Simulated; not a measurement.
# Relaxing palladium (diamond)

Method: DFT, PBE, plane waves (420 eV) with PAW, scalar-relativistic.

k-point mesh 10×10×10, Fermi-Dirac smearing 0.05 eV, starting moments 0.50, -0.50 μB. Cell and atoms relax.

Starting structure:

```xyz
2
Lattice="0.0000 2.7082 2.7082 2.7082 0.0000 2.7082 2.7082 2.7082 0.0000" Properties=species:S:1:pos:R:3 pbc="T T T"
Pd    0.6771    0.6771    0.6771
Pd    4.7394    4.7394    4.7394
```

The pressure at the start is 24.9 GPa. By how much does the volume change?

From 19.86 to 24.50 Å³ per atom, 23.3 %. The final cell has a = 5.809 Å.

How much energy does the relaxation gain?

287.9 meV per atom.

Path of the relaxation (the plane waves are chosen anew near the end, which can shift the energy a little):

```
step  E − E(final) (meV/atom)  V (Å³/atom)  P (GPa)  max force (eV/Å)
   0                   287.92       19.863    24.90             0.000
   1                    25.71       22.912     5.32             0.000
   2                     5.12       23.909     1.57             0.000
   3                     2.94       24.436    -0.10             0.000
   4                     2.92       24.404     0.00             0.000
   5                     0.09       24.404     0.28             0.000
   6                     0.03       24.496     0.03             0.000
   7                     0.00       24.496     0.03             0.000
```

Which magnetic state does it end in?

ferromagnetic, net 0.46 μB per atom; moments -0.45 ×2 μB.

Time and hardware: the PBE relaxation behind this (2 atoms in its input) took 1.9 min on one thread of Intel Xeon Platinum 8259CL (Skylake/Cascade Lake). Launch command: `dft run input.yaml --threads 1 --pin off --max-ram 3584MiB --backend cpu --events-out ev --progress --plain --runs-dir out`. The host was shared with other jobs. The program was a development build.
